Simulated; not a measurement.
Input and output of a single-point calculation on wurtzite GaP (a plane-wave code, r2SCAN). The cell was relaxed with r2SCAN and then strained (epitaxial -0.5 % in the xy plane, free normal strain +0.17 %), with the atoms relaxed again with r2SCAN; k points keep the names of the unstrained zone.

input.yaml:
```yaml
crystal:
  lattice:
    - [3.8229036083, 0.0, 0.0]
    - [-1.9114518042, 3.310731641, 0.0]
    - [0.0, 0.0, 6.3476455159]
  atoms:
    - { symbol: Ga, position: [0.3333333333, 0.6666666667, 0.0010615416] }
    - { symbol: Ga, position: [0.6666666667, 0.3333333333, 0.5010615416] }
    - { symbol: P, position: [0.3333333333, 0.6666666667, 0.3739384584] }
    - { symbol: P, position: [0.6666666667, 0.3333333333, 0.8739384584] }
kpoints:
  mp_grid: { grid: [12, 12, 4] }
  band_path:
    path:
      - [0.0, 0.0, 0.0]
      - [0.5, 0.0, 0.0]
      - [0.3333333333, 0.3333333333, 0.0]
      - [0.0, 0.0, 0.5]
      - [0.5, 0.0, 0.5]
      - [0.3333333333, 0.3333333333, 0.5]
      - [0.0, 0.453125, 0.369792]
    npoints: 1
hamiltonian:
  xc: r2scan
scf:
  occupations: { method: fixed }
  n_extra_bands: 5
output:
  forces: true
  stress: true
  eigenvalues: true
```

Run as `dft run input.yaml --threads 4 --pin off --max-ram 4608MiB --backend cpu --events-out ev --progress --plain --runs-dir out`. It took 8.2 s on 4 threads of Intel(R) Xeon(R) Processor @ 2.70GHz, on a shared host, load about 0.9 per core; peak host memory 0.58 GiB.

Abridged output:
```
Functional definition: r2SCAN
Crystal: 4 atoms, lattice volume = 80.340 Å³
Basis set: ecut = 500 eV, 2033 PW (Γ)
Bands: 23, of which v1, the nominal top of the filled ones, is band 18 counted from 1 (17 counted from 0)
Symmetry: 12 space group operations
Space group: P63mc (ITA 186)
k-points: 57 of 576 (time reversal used)
SCF 1 converged in 6 iterations: F = -9100.927298 eV  dr2 = 6.31e-8
SCF converged after 6 iterations
Free energy (F): -9100.927298 eV
Fermi energy:    7.121285 eV
--- Per-component energies (eV) ---
  E_band       = -132.461409
  E_kinetic    = 371.502785
  E_local      = -4399.772756
  E_nonlocal   = 920.963650
  E_hartree    = 2039.381640
  E_xc         = -242.229865
  E_vxc        = -250.006457
  E_paw        = -5159.629468
  E_vpaw       = -865.957584
  E_vtau       = 12.034313
  E_ewald      = -2629.655364
  E_core_change = -1.487824
--- Stress (GPa, compression-positive) ---
        1.086461       0.000000       0.000000
        0.000000       1.086461       0.000000
        0.000000       0.000000       0.002016
  P = ⅓ Tr σ = 0.7250 GPa (7.250 kbar)
```

bands.tsv, columns around the gap (it counts bands from 0):
```tsv
# k_distance	band_13	band_14	band_15	band_16	band_17	band_18	band_19	band_20	band_21
# fermi_ev = 7.121285
# [0, 0, 0] at k_distance = 0.000000
# [0.5, 0, 0] at k_distance = 0.948912
# [0.3333333333, 0.3333333333, 0] at k_distance = 1.496766
# [0, 0, 0.5] at k_distance = 2.699067
# [0.5, 0, 0.5] at k_distance = 3.647979
# [0.3333333333, 0.3333333333, 0.5] at k_distance = 4.195833
# [0, 0.453125, 0.369792] at k_distance = 4.765632
# levels_relative_to = fermi_ev
0.000	-1.292	-1.292	-0.252	0.000	0.000	1.829	2.389	3.932	3.932
0.949	-5.908	-4.415	-2.890	-2.603	-1.292	1.797	3.255	4.014	4.924
1.497	-6.357	-4.917	-3.289	-3.289	-3.055	2.360	5.418	5.418	7.242
2.699	-4.202	-0.730	-0.730	-0.730	-0.730	2.610	2.610	4.734	4.734
3.648	-6.981	-2.340	-2.340	-2.221	-2.221	1.949	1.949	3.310	3.310
4.196	-6.944	-4.169	-4.169	-1.899	-1.899	2.765	2.765	5.057	5.057
4.766	-6.550	-3.069	-2.484	-1.969	-1.874	1.743	2.178	3.506	3.923
```
In order the rows are Γ, M, K, A, L, H, (0, 0.453, 0.370).

r2SCAN gives an indirect gap of 1.74 eV, from Γ to k = (0, 0.453, 0.370); the least direct gap is 1.83 eV at Γ. The mean pressure at these positions is +0.72 GPa, compression counted positive.

(Calculated; spin-unpolarised; the phase may be known or hypothetical.)
